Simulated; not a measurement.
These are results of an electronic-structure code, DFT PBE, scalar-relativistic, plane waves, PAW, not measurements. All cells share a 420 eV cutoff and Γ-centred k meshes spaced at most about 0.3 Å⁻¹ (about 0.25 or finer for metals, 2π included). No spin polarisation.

Temperature and zero-point effects are left out.

Compare these two cells of Ti2W3, each relaxed at this level.

A. Space group I4/mmm (No. 139), tetragonal, a = 3.184 Å, c = 15.883 Å. Ti is surrounded by 8 W at 2.75–2.80 Å, 1 W at 3.14 Å and 5 Ti at 3.14–3.18 Å; around W on a site of symmetry 4mm lie 4 W at 2.69 Å, 4 Ti at 2.80 Å, 1 Ti at 3.14 Å and 5 W at 3.18–3.23 Å; around W on a site of symmetry 4/mmm lie 8 Ti at 2.75 Å and 6 W at 3.18–3.23 Å.

B. Space group Fmmm (No. 69), orthorhombic, a = 3.173 Å, b = 4.549 Å, c = 22.800 Å. Ti is surrounded by 2 W at 2.74 Å, 4 Ti at 2.77 Å, 2 Ti at 2.95 Å, 2 Ti at 3.17 Å, 2 W at 3.18 Å and 2 Ti at 3.37 Å; around W on a site of symmetry mmm lie 8 W at 2.73–2.77 Å and 6 W at 3.17–3.18 Å; W on a site of symmetry mm2 has 6 W at 2.73–2.77 Å, 2 Ti at 2.74 Å, 4 W at 3.17–3.18 Å and 2 Ti at 3.18 Å.

Problem. Which is lower in energy, and by how much?

Solution. They are level within the accuracy (5 meV/atom apart, with B the lower in these runs). A has Ti and W ordered on bcc sites, space group I4/mmm (No. 139), 16.1 Å³/atom and no gap on its mesh; B has Ti and W ordered on bcc sites, space group Fmmm (No. 69), 16.5 Å³/atom and no gap. Counting all near atoms (those within 1.25 times the shortest distance at each site; a plus sign parts nearer from farther groups), A has Ti 8+6, W 8+6 and B has Ti 14, W 8+6. Both come from invented guesses. Shaken at random and relaxed again, B came back. The lowest form computed isn't among them: it has Ti and W ordered on bcc sites, space group R-3m (No. 166), 16.1 Å³/atom and lies 67 meV/atom below the best shown. Checks on B: unstable against strain.

For metals, differences of a few meV/atom aren't resolved. Spin–orbit coupling, which can matter for W, is left out. Cells without such a test can be saddle points. Some types were kept out of the candidates beforehand, so the set may lack a known form.
